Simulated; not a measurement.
Two states of EuPt3

```
CELL_PARAMETERS angstrom
4.45616 -0.05632 -0.16146
-0.05632 4.38357 0.01475
-0.16146 0.01475 4.46396
ATOMIC_POSITIONS crystal
Pt 0.02596 0.47374 0.49239
Pt 0.50391 0.01201 0.51474
Pt 0.50864 0.47172 0.00751
Eu 0.98130 0.03162 0.00632
```

The numbers come from plane-wave PAW DFT: PBE, 420 eV, 4×4×4 (shifted by 0.5, 0, 0.5 steps) k points, gaussian occupations (width 0.0374 eV). Nothing was relaxed.

State A: Eu4 up (collinear spin). State B: no moments (no spin polarisation).

Q: Compare the two self-consistent states.

A: State A is lower by 1620.4 meV an atom at zero smearing.

```csv
state,free energy (meV/atom),largest moment in a small sphere (μB),net moment (μB/cell),gap on mesh (eV),pressure (GPa),largest force (eV/Å)
A,0.0,6.41,5.78,metal,-14.3,1.23
B,1620.4,0.00,0.00,metal,-17.1,0.81
```

Origin: a cell with some sites substituted, so it need not be a known compound. Caveats: the k mesh is coarse if the cell is a metal; atoms or cell far from equilibrium; f shells without a U or exact exchange are poorly placed; open f shell without moments.

Time and hardware: of two timed runs behind this (inputs of 4 atoms), the shorter took 68 s of wall time and the longer 8.1 min, on one thread (processor not recorded). The program was a development build.
